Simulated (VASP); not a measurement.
Wanted: the native input for a VASP 6.6.1 run.

```yaml
Task: single point
Functional: r2SCAN
Potentials_or_basis: VASP PAW PBE potentials, release 64 (Be, Se)
Cutoff: 520 eV
k_mesh: 12 × 12 × 4
Occupations: fermi-dirac, width 0.02 eV
Spin: no spin polarisation
Dipole_correction: no
Further_INCAR_settings: ALGO = Normal; EDIFF = 1e-06; NBANDS = 16
```

BeSe:

```xyz
4
Lattice="3.6678 0.0000 0.0000 -1.8339 3.1764 0.0000 0.0000 0.0000 7.4083" Properties=species:S:1:pos:R:3 pbc="T T T"
Be    0.0000    2.1176    1.8521
Be    1.8339    1.0588    5.5562
Se    1.8339    1.0588    1.8521
Se    0.0000    2.1176    5.5562
```

The cell was built by a generator and needn't be a form met in nature.

The input as run:

POSCAR

```
BeSe
1.0
    3.6677634803      0.0000000000      0.0000000000
   -1.8338817401      3.1763763490      0.0000000000
    0.0000000000      0.0000000000      7.4082891470
Be Se
2 2
Direct
    0.3333333333      0.6666666667      0.2500000000
    0.6666666667      0.3333333333      0.7500000000
    0.6666666667      0.3333333333      0.2500000000
    0.3333333333      0.6666666667      0.7500000000
```

INCAR.step1

```
SYSTEM = BeSe
PREC = Accurate
ENCUT = 520
ISMEAR = -1
SIGMA = 0.02
LREAL = .FALSE.
LASPH = .TRUE.
NELM = 100
NBANDS = 16
GGA = PE
ALGO = Normal
EDIFF = 1E-4
LWAVE = .TRUE.
LCHARG = .FALSE.
```

INCAR.step2

```
SYSTEM = BeSe
PREC = Accurate
ENCUT = 520
EDIFF = 1E-6
ISMEAR = -1
SIGMA = 0.02
LREAL = .FALSE.
LASPH = .TRUE.
NELM = 100
ALGO = Normal
ISIF = 2
LWAVE = .FALSE.
LCHARG = .FALSE.
METAGGA = R2SCAN
LMIXTAU = .TRUE.
NBANDS = 16
ISTART = 1
```

KPOINTS

```
Automatic mesh
0
G
  12 12 4
  0 0 0
```

Potentials or basis: VASP PAW PBE potentials, release 64 (Be, Se).

Run with:

```sh
$ cat potpaw_PBE.64/Be/POTCAR potpaw_PBE.64/Se/POTCAR > POTCAR
$ cp INCAR.step1 INCAR
$ mpirun -np 1 vasp_std > vasp.out
$ cp INCAR.step2 INCAR
$ mpirun -np 1 vasp_std > vasp.out
```

Results of the run:

```
Pressure               : 0.0 GPa
Band gap on the k mesh : 3.93 eV, indirect (least direct gap 4.13 eV)
```

Caveat: the PAW data sets were made with another functional, which shifts forces and pressure a little.

Run time: 2.3 min on 1 thread of Intel(R) Xeon(R) 6975P-C (Granite Rapids) (shared host), peak memory 0.25 GiB.
